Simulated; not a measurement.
Computed with DFT PBE, scalar-relativistic, plane waves, PAW. All cells share a 420 eV cutoff and Γ-centred k meshes spaced at most about 0.3 Å⁻¹ (about 0.25 or finer for metals, 2π included). No spin polarisation.

Each guess is relaxed in cell and atoms at zero pressure, on a coarse mesh first where it starts far from rest and then on a converged one. The steps can't lower the symmetry of the start, but it can rise. Energies are static (0 K, no zero-point motion).

Two unrelaxed guesses for Ga2GeTeSe:

A.

```xyz
5
Lattice="2.9393 -4.0776 0.0000 2.9393 4.0776 0.0000 0.0000 0.0000 5.3422" Properties=species:S:1:pos:R:3 pbc="T T T"
Ga    2.9393    2.1479    2.6711
Ga    2.9393   -2.1479    2.6711
Ge    0.0000    0.0000    0.0000
Te    0.0000    0.0000    2.6711
Se    2.9393    0.0000    2.6711
```

B.

```xyz
5
Lattice="1.8913 -3.8207 0.0000 1.8913 3.8207 0.0000 0.0000 0.0000 8.2297" Properties=species:S:1:pos:R:3 pbc="T T T"
Ga    1.8913    1.9450    0.0000
Ga    1.8913   -1.9450    0.0000
Ge    0.0000    0.0000    0.0000
Te    1.8913    0.0000    4.1148
Se    1.8913    0.0000    0.0000
```

Question: Which guess leads to the lower structure, and by how much?

Answer: B ends lower, by 110 meV/atom. A: Cmmm at 25.6 Å³/atom → Cmmm at 35.9 Å³/atom; B: Cmmm at 23.8 Å³/atom → Cmmm at 32.1 Å³/atom. The shortest distance is 2.72 Å (Ga–Se) in the end of A and 2.66 Å (Ga–Ge) in the end of B. End of A. Conventional cell: a = 5.568 Å, b = 11.536 Å, c = 5.593 Å. Ga is surrounded by 1 Se at 2.72 Å, 2 Ga at 2.80 Å and 1 Te at 3.04 Å; Ge has 2 Te at 2.80 Å; Te is surrounded by 2 Se at 2.78 Å, 2 Ge at 2.80 Å and 2 Ga at 3.04 Å; around Se lie 2 Ga at 2.72 Å and 2 Te at 2.78 Å. End of B. Conventional cell: a = 5.357 Å, b = 10.756 Å, c = 5.578 Å. Ga is surrounded by 1 Ge at 2.66 Å, 2 Ga at 2.68 Å and 1 Se at 2.72 Å; Ge is surrounded by 2 Ga at 2.66 Å and 2 Se at 2.68 Å; around Te lie 2 Se at 2.79 Å; Se is surrounded by 2 Ge at 2.68 Å, 2 Ga at 2.72 Å and 2 Te at 2.79 Å.

Ends held by symmetry can be saddle points. Neither end is the lowest form computed: that has space group P4mm (No. 99) and lies 0.38 eV/atom below the better end. Even the lowest of the cells shown lies +0.35 eV/atom against the elements. These runs have no spin–orbit coupling, which can matter for Te. Some types were kept out of the candidates beforehand, so the set may lack a known form.
